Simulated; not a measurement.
## LiSi: phonon heat capacity and phonon entropy against temperature

Harmonic vibrational free energy, entropy and heat capacity at constant volume, per atom, from the force constants of a q mesh, imaginary modes left out; plane waves with PAW datasets, Gamma-centred k mesh. The results are calculated, by an electronic-structure code.

Structure of every row (space group Cmcm, No. 63):
```
cell vectors (Å)
   2.0058    -4.6520     0.0000
   2.0058     4.6520     0.0000
   0.0000     0.0000     3.7057
atoms (fractions of the cell vectors)
Li  0.13836  0.86164  0.25000
Li  0.86164  0.13836  0.75000
Si  0.57586  0.42414  0.75000
Si  0.42414  0.57586  0.25000
```

Settings of every row: functional PBE; dispersion none; spin none; wave cutoff 420 eV; k mesh 12x12x12; occupations fermi dirac; smearing width 0.15 eV; pressure 0 GPa; phonon method linear response; q mesh 2x2x2.

Limits: coarse q mesh; metal sensitive to the k mesh; phonon interpolation lacks quadrupole term; the cell comes from a prototype or a list of computed structures and needn't be the stable phase.

| row | temperature (K) | phonon heat capacity (kB/atom) | phonon entropy (kB/atom) | phonon free energy (meV/atom) |
| --- | --- | --- | --- | --- |
| 1 | 200 | ? | ? | ? |
| 2 | 300 | 2.615 | 2.917 | 12.9 |
| 3 | 400 | 2.772 | 3.694 | -15.7 |
| 4 | 500 | 2.85 | 4.321 | -50.3 |
| 5 | 600 | 2.895 | 4.845 | -89.9 |
| 6 | 700 | 2.922 | 5.294 | -133.6 |
| 7 | 800 | 2.94 | 5.685 | -180.9 |
| 8 | 900 | 2.952 | 6.032 | -231.4 |
| 9 | 1000 | 2.961 | 6.344 | -284.8 |

Question: what phonon heat capacity and phonon entropy should row 1 give?

Worked fit of phonon heat capacity. At high temperature a harmonic heat capacity falls short of its limit by a term in 1/T², so take t = (100 K / T)². The shown rows have t = 0.11111, 0.0625, 0.04, 0.02778, 0.02041, 0.01562, 0.01235, 0.01. Least squares give phonon heat capacity = 2.9994 − 3.8746 × t + 3.731 × t² kB/atom; a straight line predicts inner rows, each left out in turn, worse (root mean square 0.0039 against 0.00035 kB/atom). All shown rows lie on it to the printed digit. The constant, 2.9994 kB/atom, is to be held against the harmonic limit of 3 k_B an atom. The withheld row has t = 0.25, so the fit gives 2.9994 − 3.8746 × (0.25) + 3.731 × (0.25)² = 2.264 kB/atom.

The calculation gave 2.246 kB/atom. The fit lies 0.018 kB/atom (2.5 % of the column's range) above it; its largest miss of a shown row is 0.000 kB/atom. This row lies beyond the range of the fit.

Worked fit of phonon entropy. Entropy rises as the heat capacity times the change of ln T, so take t = ln(T / 300 K). The shown rows have t = 0, 0.2877, 0.5108, 0.6931, 0.8473, 0.9808, 1.0986, 1.204. Least squares give phonon entropy = 2.9138 + 2.69225 × t + 0.1328 × t² kB/atom; a straight line predicts inner rows, each left out in turn, worse (root mean square 0.017 against 0.0043 kB/atom). The rows lie off it by 0.003, -0.005, -0.003, 0.001, 0.004, 0.003, 0.000, -0.004 (root mean square 0.0033 kB/atom), a smooth pattern that one more power would take up: the form is only approximate. The withheld row has t = -0.4055, so the fit gives 2.9138 + 2.69225 × (-0.4055) + 0.1328 × (-0.4055)² = 1.844 kB/atom.

The calculation gave 1.925 kB/atom. The fit lies 0.081 kB/atom (4.2 % of the value, 1.8 % of the column's range) below it; its largest miss of a shown row is 0.005 kB/atom. This row lies beyond the range of the fit.

The other values of row 1: phonon free energy 34 meV/atom.

Cost: the PBE phonon run behind this needed 14 min on one thread of Arm Neoverse V2, with a peak memory of 1.2 GiB. Command: `dft run input.yaml --threads 1 --pin off --max-ram 2560MiB --backend cpu --events-out ev --progress --plain --runs-dir out`. The host was shared, and the program was a development build.
